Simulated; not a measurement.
CaMgF4 on the sites of the fluorite structure (relaxed group R-3m), relaxed with r2SCAN in a plane-wave code: space group R-3m (No. 166), trigonal; a = 3.712 Å, c = 17.592 Å in the conventional setting, 11.66 Å³ an atom. Around Mg lie 8 F at 2.07–2.23 Å; around F lie 1 Mg at 2.07 Å and 3 Ca at 2.31 Å; around F lie 3 Mg at 2.23 Å and 1 Ca at 2.32 Å; around Ca lie 8 F at 2.31–2.32 Å. The primitive cell holds 6 atoms in 69.97 Å³. The cell comes from a prototype generator: it can be a known phase or a hypothetical one. Spin polarisation is off.

Computed values: HSE06 (4×4×4) gives a least gap of 8.70 eV and a least direct gap of 9.23 eV. PBEsol's static dielectric constant, on its own cell and averaged over directions, is 15.6.

**What is the density?** The cell holds 1 Mg, 4 F, 1 Ca: M = 1×24.305 + 4×18.998 + 1×40.078 = 140.38 u in V = 69.97 Å³. ρ = 1.66054 × M/V = 1.66054 × 140.38/69.97 = 3.332 g/cm³, for the static r2SCAN lattice.

**At what wavelength does absorption set in by HSE06, excitons left aside?** λ = 1239.84 eV nm/E: 143 nm for the least gap, where it needs phonons and is weak, and 134 nm for direct transitions. That lies in the ultraviolet, so by this gap the crystal is transparent to visible light.

**As a gate dielectric 4 nm thick, what equivalent oxide thickness and capacitance would it have, with 3.9 for amorphous SiO₂?** EOT = t × 3.9/κ = 4 × 3.9/15.6 = 1.00 nm; C/A = ε₀κ/t = 8.854 × 15.6/4 = 34.5 fF/µm². This takes the ideal crystal's mean κ, without interface layers; the tensor is anisotropic (7.5, 19.6, 19.6), so an oriented film differs.

The meshes of the hybrids are coarse, so their gaps aren't converged to the digits shown.

For a response run the program warns that the ground state's bands aren't all converged, so ε∞ carries an extra error.

Wall-clock times: PBE band structure (6 atoms), 4.2 s on 2 threads; PBEsol relaxation (6 atoms), 18 s on 2 threads; PBE relaxation (6 atoms), 18 s on 2 threads; r2SCAN relaxation (6 atoms), 23 s on 2 threads; HSE06 single point (6 atoms), 40 s on one NVIDIA H100 GPU, with 2 threads; PBEsol phonon run, 65 s on one NVIDIA H100 GPU, with 2 threads. They ran on 2 threads of AMD EPYC 7R13 (Zen 3), plus one NVIDIA H100 GPU for 2 of the runs. Each time covers all that its run computed. The hosts were shared, so the times are rough. The program was a development build.
